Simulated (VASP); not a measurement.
CdO, 2 atoms in the cell. Symmetry: Pm-3m, No. 221, cubic system. Conventional cell: a = 2.697 Å, b = 2.697 Å, c = 2.697 Å, α = 90.00°, β = 90.00°, γ = 90.00°. Cd (site symmetry m-3m) has 8 O at 2.34 Å as nearest neighbours. O (site symmetry m-3m) is surrounded by 8 Cd at 2.34 Å. The cell was built by a generator and needn't be a form met in nature.

- Program: VASP 6.6.1
- Task: relaxation of cell and atoms
- Functional: LDA
- Potentials or basis: VASP PAW LDA potentials, release 64 (Cd, O)
- Cutoff: 520 eV
- k mesh: 14 × 14 × 14
- Occupations: gaussian, width 0.1 eV
- Spin: no spin polarisation
- Target pressure: 45 GPa
- Further INCAR settings: ALGO = Normal; EDIFF = 1e-07; IBRION = 2; EDIFFG = -0.002; NSW = 80; ISIF = 3
- Target pressure: 45 GPa

Potentials or basis: VASP PAW LDA potentials, release 64 (Cd, O).

Command:

```bash
$ cat potpaw_LDA.64/Cd/POTCAR potpaw_LDA.64/O/POTCAR > POTCAR
$ mpirun -np 1 vasp_std > vasp.out
```

Hardware: 1 thread of Intel(R) Xeon(R) 6975P-C (Granite Rapids), with other jobs on the host.

Problem. How long does it take, and how much memory?

Solution. Run time: 14 s on 1 thread of Intel(R) Xeon(R) 6975P-C (Granite Rapids) (shared host), peak memory 0.14 GiB. Counts: scf iterations 24, k points 120, ion steps 3.
